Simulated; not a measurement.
These are results of DFT PBE, scalar-relativistic, plane waves, PAW, not measurements. All cells share a 420 eV cutoff and Γ-centred k meshes spaced at most about 0.3 Å⁻¹ (about 0.25 or finer for metals, 2π included). Spin is collinear in cells that carry moments; the others ran without spin or lost their moments.

These are static total energies at zero pressure.

Compare these two cells of ZrSn2S3, each relaxed at this level.

A. (parallel moments up to 1.5 μB) Space group P6/mmm (No. 191), hexagonal, a = 7.005 Å, c = 3.596 Å. Zr has 2 Zr at 3.60 Å, 12 S at 3.94 Å and 6 Sn at 4.04 Å; Sn is surrounded by 6 S at 2.71 Å, 2 Sn at 3.60 Å, 3 Sn at 4.04 Å and 3 Zr at 4.04 Å; around S lie 4 Sn at 2.71 Å, 6 S at 3.50–3.60 Å and 4 Zr at 3.94 Å.

B. (no moments) Space group P-3m1 (No. 164), trigonal, a = 3.607 Å, c = 12.740 Å. Zr is surrounded by 6 S at 2.58 Å; Sn has 3 S at 2.84 Å; S on a site of symmetry 3m has 3 Zr at 2.58 Å; S on a site of symmetry -3m has 6 Sn at 2.84 Å and 6 S at 3.61 Å.

Task: Which is lower in energy, and by how much?

Result: B is lower, by 1.18 eV/atom. A has space group P6/mmm (No. 191), 25.5 Å³/atom and no gap on its mesh; B has space group P-3m1 (No. 164), 23.9 Å³/atom and no gap. Counting S atoms around Sn and Zr (those within 1.25 times the shortest such distance or 1.15 times the sum of covalent radii, 1.27 where that leaves under three; the shortest distance is added where it exceeds 1.18 times the sum of covalent radii), A has Zr 12 from 3.9 Å, Sn 6 and B has Zr 6, Sn 3. Their magnetic states differ too. Both come from invented guesses.

No dispersion correction is applied, so the spacing and binding between layers, chains or molecules are poorly described (P-3m1), and this can change margins and order among such cells. Another magnetic order may lie lower. Cells relaxed within their symmetry can be saddle points.
